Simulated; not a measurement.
Method: DFT PBE, scalar-relativistic, plane waves, PAW, and for the lanthanide a 4f-in-core norm-conserving potential. Cutoff 660 eV, Γ-centred meshes of about 0.25 Å⁻¹ or finer for metals and 0.3 Å⁻¹ for insulators (2π included), Gaussian smearing. No spin polarisation.

A search over trial structures of Nd₂BeCl gave this relaxed cell.

```
Nd Be Cl
1.0
    -2.88854    2.88854    5.86416
     2.88854   -2.88854    5.86416
     2.88854    2.88854   -5.86416
Nd Be Cl
4 2 2
Direct
  0.25483 0.25483 0.00000
  0.49517 0.99517 0.50000
  0.74517 0.74517 0.00000
  0.00483 0.50483 0.50000
  0.50000 0.50000 0.00000
  0.25000 0.75000 0.50000
  0.00000 0.00000 0.00000
  0.75000 0.25000 0.50000
```

Q: Is it a true minimum?

A: As far as tested, yes. The phonons at Γ show no imaginary mode. (Phonon run: 8×8×8 k mesh, Gaussian smearing of 0.10 eV.) After random moves of the atoms it relaxes back. Other q points weren't tested. The optical modes at Γ run from 62 to 382 cm⁻¹. Nd is surrounded by 3 Be at 2.88–2.89 Å, 3 Cl at 2.89–2.99 Å and 12 Nd at 4.04–4.20 Å; Be has 6 Nd at 2.88–2.89 Å; around Cl lie 6 Nd at 2.89–2.99 Å.

Phonons of metals hang on the k mesh and the smearing.

The lanthanide is trivalent by construction, without f bands, f moments or other valences.

Wall times, where recorded: PBE cell relaxation (8 atoms), 4 min on one thread; PBE phonon run, 7.6 min on 3 threads. They ran on Arm Neoverse V2. The times give a sense of scale, and aren't a controlled comparison. The hosts were shared, so the times are rough. The program was a development build.
